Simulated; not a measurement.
System: NiF$_{2}$, 6 atoms in the cell.

```
Ni F
1.0
     4.65000    0.00000    0.00000
     0.00000    4.65000    0.00000
     0.00000    0.00000    3.08400
Ni F
2 4
Direct
  0.00000 0.00000 0.00000
  0.50000 0.50000 0.50000
  0.30400 0.30400 0.00000
  0.69600 0.69600 0.00000
  0.80400 0.19600 0.50000
  0.19600 0.80400 0.50000
```

The calculation used PBE+U, plane waves, PAW datasets (generated soft set 1) (development build).

Cutoff 420 eV; k-mesh 4×4×6 Γ-centred; fixed occupations; starting moments Ni1 2, Ni2 -2 μB; U(eff) = 6 eV on Ni d (Dudarev, default projectors).

As given, the pressure is 8.02 GPa.

```csv
atom,Fx (eV/Å),Fy (eV/Å),Fz (eV/Å),moment (μB)
Ni1,0.000,0.000,0.000,1.74
Ni2,0.000,0.000,0.000,-1.74
F3,-0.076,-0.076,0.000,-0.03
F4,0.076,0.076,0.000,-0.03
F5,-0.076,0.076,0.000,0.03
F6,0.076,-0.076,0.000,0.03
```
Site moments are counted near each atom and needn't add up to the net moment.

(1) The cell is scaled to 98 % of its volume at fixed fractional coordinates. What happens?

## Answers

(1) The pressure rises by 3.00 GPa to 11.02 GPa, a clamped-ion bulk modulus of about 148 GPa at this volume, and the free energy changes by +13.1 meV/atom.

```csv
atom,Fx (eV/Å),Fy (eV/Å),Fz (eV/Å),moment (μB)
Ni1,0.000,0.000,0.000,1.74
Ni2,0.000,0.000,0.000,-1.74
F3,-0.105,-0.105,0.000,-0.03
F4,0.105,0.105,0.000,-0.03
F5,-0.105,0.105,0.000,0.03
F6,0.105,-0.105,0.000,0.03
```
Site moments are counted near each atom and needn't add up to the net moment.

The stress includes the program's correction for the finite plane-wave basis.

With open shells the self-consistent state may not be the lowest one.
